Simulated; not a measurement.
Method: DFT PBE, scalar-relativistic, plane waves, PAW. All cells share a 420 eV cutoff and Γ-centred k meshes spaced at most about 0.3 Å⁻¹ (about 0.25 or finer for metals, 2π included). Spin is collinear in cells that carry moments; the others ran without spin or lost their moments.

Each guess is relaxed in cell and atoms at zero pressure, on a coarse mesh first where it starts far from rest and then on a converged one. The steps can't lower the symmetry of the start, but it can rise. Energies are static (0 K, no zero-point motion).

Two unrelaxed guesses for Li4Mo:

A.

```
CELL_PARAMETERS angstrom
4.12116 0.00000 0.00000
-2.06058 3.56903 0.00000
0.00000 0.00000 5.02287
ATOMIC_POSITIONS crystal
Li 0.50000 0.00000 0.87244
Li 0.00000 0.50000 0.87244
Li 0.50000 0.50000 0.87244
Li 0.00000 0.00000 0.81540
Mo 0.00000 0.00000 0.28861
```

B.

```
CELL_PARAMETERS angstrom
4.68946 0.00000 0.00000
0.00000 4.68946 0.00000
0.00000 0.00000 5.08958
ATOMIC_POSITIONS crystal
Li 0.33702 0.13426 0.50000
Li 0.66298 0.86574 0.50000
Li 0.33702 0.86574 0.00000
Li 0.66298 0.13426 0.00000
Li 0.13426 0.66298 0.50000
Li 0.86574 0.33702 0.50000
Li 0.86574 0.66298 0.00000
Li 0.13426 0.33702 0.00000
Mo 0.00000 0.00000 0.75000
Mo 0.00000 0.00000 0.25000
```

Question: Which guess leads to the lower structure, and by how much?

Answer: B ends lower, by 0.71 eV/atom. A: P6mm at 14.8 Å³/atom → P6mm at 28.0 Å³/atom; B: P4/mcc at 11.2 Å³/atom → P4/mcc at 17.5 Å³/atom. Counting all near atoms (those within 1.25 times the shortest distance at each site; a plus sign parts nearer from farther groups; a slash parts the counts of unlike sites), the end of A has Li 2+6/8, Mo 8 and the end of B has Li 9+2, Mo 2+8. End of A. Conventional cell: a = 5.496 Å, c = 5.352 Å. Around Li on a site of symmetry 2mm lie 4 Li at 2.75 Å, 2 Mo at 3.01 Å and 2 Li at 3.08 Å; around Li on a site of symmetry 6mm lie 2 Mo at 2.62–2.73 Å and 6 Li at 3.08 Å; Mo is surrounded by 2 Li at 2.62–2.73 Å and 6 Li at 3.01 Å. End of B. Conventional cell: a = 6.077 Å, c = 4.726 Å. Li is surrounded by 7 Li at 2.66–2.91 Å and 2 Mo at 2.85 Å; around Mo lie 2 Mo at 2.36 Å and 8 Li at 2.85 Å.

Ends held by symmetry can be saddle points. Neither end is the lowest form computed: that has space group P-3m1 (No. 164) and lies 156 meV/atom below the better end. Even the lowest of the cells shown lies +0.37 eV/atom against the elements. The magnetic state reached may not be the lowest. Some candidate types were left out of the draw beforehand, so a known form may be missing.
